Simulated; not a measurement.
Computed with DFT PBE, scalar-relativistic, plane waves, PAW. All cells share a 420 eV cutoff and Γ-centred k meshes spaced about 0.3 Å⁻¹ or finer (0.25 for metals, 2π included). No spin polarisation.

All energies are static (0 K, no zero-point motion).

Two forms of In₂Ga₃As₃ were relaxed alike.

A.

```xyz
8
Lattice="4.0916 0.0000 0.0000 0.0000 4.0916 0.0000 0.0000 0.0000 12.8516" Properties=species:S:1:pos:R:3 pbc="T T T"
In    2.0458    0.0000    4.5348
In    0.0000    2.0458    8.3168
Ga    2.0458    0.0000   11.4209
Ga    0.0000    0.0000    6.4258
Ga    0.0000    2.0458    1.4307
As    2.0458    2.0458   10.0018
As    2.0458    2.0458    2.8498
As    0.0000    0.0000    0.0000
```

B.

```xyz
8
Lattice="4.1676 0.0000 0.0000 0.0000 4.1676 0.0000 0.0000 0.0000 12.5452" Properties=species:S:1:pos:R:3 pbc="T T T"
In    2.0838    0.0000   10.9215
In    0.0000    2.0838    1.6237
Ga    0.0000    2.0838    7.8633
Ga    2.0838    0.0000    4.6820
Ga    0.0000    0.0000    6.2726
As    2.0838    2.0838    9.2682
As    2.0838    2.0838    3.2771
As    0.0000    0.0000    0.0000
```

Task: Which arrangement of the elements on these sites is preferred, and by what margin?

Result: A is lower, by 36 meV/atom. The two share one framework of sites and differ in which element sits where. A has space group P-4m2 (No. 115), 26.9 Å³/atom and no gap on its mesh; B has space group P-4m2 (No. 115), 27.2 Å³/atom and no gap. Counting As atoms around Ga and In (those within 1.25 times the shortest such distance or 1.15 times the sum of covalent radii; the shortest distance is added where it exceeds 1.18 times the sum of covalent radii; a slash parts the counts of unlike sites), A has In 2, Ga 4/8 from 4.6 Å and B has In 4, Ga 2/8 from 4.2 Å. In A, In is surrounded by 2 As at 2.65 Å and 2 Ga at 2.79 Å; Ga on a site of symmetry 2mm is surrounded by 4 As at 2.49–2.50 Å; As on a site of symmetry 2mm has 2 Ga at 2.49 Å and 2 In at 2.65 Å; 2 more sites not described. In B, around In lie 4 As at 2.64–2.66 Å; around Ga on a site of symmetry 2mm lie 2 As at 2.51 Å and 2 Ga at 2.62 Å; As on a site of symmetry 2mm has 2 Ga at 2.51 Å and 2 In at 2.66 Å; 2 more sites not described. Both come from trial cells of a structure search, whose lowest cell (R3m, 26.1 Å³/atom) lies 53 meV/atom below the lower of the two.

With atoms moved at random, B came back. A had no clear such test and can be a saddle point.

Time and hardware: 3 of the runs behind this (PBE cell relaxation; inputs of 8 atoms) took 3.1 to 9.8 min of wall time each, on one thread of Intel Xeon 6975P-C (Granite Rapids). Launch command: `dft run input.yaml --threads 1 --pin off --max-ram 2560MiB --backend cpu --events-out ev --progress --plain --runs-dir out`. The hosts were shared, so the times are rough. The program was a development build.
